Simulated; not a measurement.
**Relaxation: La2TeO2**

input.yaml:

```yaml
crystal:
  lattice:
    - [0.0, 3.944222, 0.0]
    - [3.944222, 0.0, 0.0]
    - [1.972111, 1.972111, -6.23986]
  atoms:
    - { symbol: Te, position: [0.0, 0.0, 0.0] }
    - { symbol: O, position: [0.25, 0.75, 0.5] }
    - { symbol: O, position: [0.75, 0.25, 0.5] }
    - { symbol: La, position: [0.33969, 0.33969, 0.32062] }
    - { symbol: La, position: [0.66031, 0.66031, 0.67938] }
  symmetry: { tolerance: 0.0003 }
kpoints:
  mp_grid: { grid: [7, 7, 7], shift: [0, 0, 0] }
magnetization:
  spin_polarized: false
scf:
  occupations: { method: fermi_dirac }
  lower_state_search: "off"
hamiltonian:
  pseudopotentials: { kind: paw }
  xc: r2scan
basis:
  ecutwfc: 500
  fft_grid_basis: typed
relax:
  max_steps: 40
  cell: { p_target: 0.0 }
  f_tol: 0.03
output:
  forces: true
  stress: true
  eigenvalues: true
  bader: true
  populations: true
  elf: true
  write_potential: true
  volumetric_format: npy
  dos:
    e_range: [-12, 8]
    de: 0.05
    projected: { site_lists: { La: [La], O: [O], Te: [Te] } }
  write_density: true
checkpoint:
  read: saved_state
```

The command:

```bash
dft run input.yaml --threads 2 --pin off --max-ram 2560MiB --backend cpu --events-out ev --progress --plain --runs-dir out
```

Origin of the cell: a known structure type with other elements, at an estimated volume, so it need not be a known compound.

The smearing width isn't typed, so it takes its default of 0.1 eV.

The saved state is a converged single point of the same cell.

Steps («new basis» is an SCF on plane waves selected anew at the same cell):

```csv
step,ΔF (meV/atom),max force component (eV/Å),P (GPa),volume (Å³),SCF iterations,step was
1,0.0,2.622,19.89,97.07,5,accepted
2,-138.1,1.758,-2.19,110.78,7,accepted
3,-134.1,1.095,-2.19,120.04,7,rejected
4,-170.8,0.061,-0.66,112.97,10,accepted
5,-171.5,0.018,-0.08,112.44,5,accepted
6,-171.5,0.000,0.00,112.29,5,accepted
7,-172.4,0.000,-0.01,112.29,8,new basis
```

Step 1, with forces in eV/Å:

```xyz
5
Lattice="0.000 3.944 0.000 3.944 0.000 0.000 1.972 1.972 -6.240" Properties=species:S:1:pos:R:3:forces:R:3 pbc="T T T" step=1
Te    0.000    0.000    0.000    0.000    0.000    0.000
O     3.944    1.972   -3.120    0.000    0.000    0.000
O     1.972    3.944   -3.120    0.000    0.000    0.000
La    1.972    1.972   -2.001    0.000    0.000    2.622
La    3.944    3.944   -4.239    0.000    0.000   -2.622
```

Step 2, with forces in eV/Å:

```xyz
5
Lattice="0.000 4.136 0.000 4.136 0.000 0.000 2.068 2.068 -6.475" Properties=species:S:1:pos:R:3:forces:R:3 pbc="T T T" step=2
Te    0.000    0.000    0.000    0.000    0.000    0.000
O     4.136    2.068   -3.237    0.000    0.000    0.000
O     2.068    4.136   -3.237    0.000    0.000    0.000
La    2.068    2.068   -1.965    0.000    0.000   -1.758
La    4.136    4.136   -4.510    0.000    0.000    1.758
```

Step 4, with forces in eV/Å:

```xyz
5
Lattice="0.000 4.153 0.000 4.153 0.000 0.000 2.077 2.077 -6.549" Properties=species:S:1:pos:R:3:forces:R:3 pbc="T T T" step=4
Te    0.000    0.000    0.000    0.000    0.000    0.000
O     4.153    2.077   -3.275    0.000    0.000    0.000
O     2.077    4.153   -3.275    0.000    0.000    0.000
La    2.077    2.077   -2.087    0.000    0.000   -0.061
La    4.153    4.153   -4.462    0.000    0.000    0.061
```

Step 5, with forces in eV/Å:

```xyz
5
Lattice="0.000 4.134 0.000 4.134 0.000 0.000 2.067 2.067 -6.579" Properties=species:S:1:pos:R:3:forces:R:3 pbc="T T T" step=5
Te    0.000    0.000    0.000    0.000    0.000    0.000
O     4.134    2.067   -3.289    0.000    0.000    0.000
O     2.067    4.134   -3.289    0.000    0.000    0.000
La    2.067    2.067   -2.096    0.000    0.000    0.018
La    4.134    4.134   -4.483    0.000    0.000   -0.018
```

Step 7, with forces in eV/Å:

```xyz
5
Lattice="0.000 4.131 0.000 4.131 0.000 0.000 2.066 2.066 -6.579" Properties=species:S:1:pos:R:3:forces:R:3 pbc="T T T" step=7
Te    0.000    0.000    0.000    0.000    0.000    0.000
O     4.131    2.066   -3.290    0.000    0.000    0.000
O     2.066    4.131   -3.290    0.000    0.000    0.000
La    2.066    2.066   -2.094    0.000    0.000    0.000
La    4.131    4.131   -4.485    0.000    0.000    0.000
```

```
Free energy lowered by                                                                 : 172.4 meV/atom
Volume change                                                                          : 15.68 %
Final pressure                                                                         : -0.01 GPa
Relaxation steps listed                                                                : 7
Formation energy (elements under the same functional, gases as molecules, uncorrected) : -3.302 eV/atom
```

Caveats: no spin-orbit coupling, though heavy elements are present; the relaxation held the start's symmetry, so the end may be a saddle point.

The run took 310 s of wall time on 2 CPU thread(s) of a shared host, from a saved density.
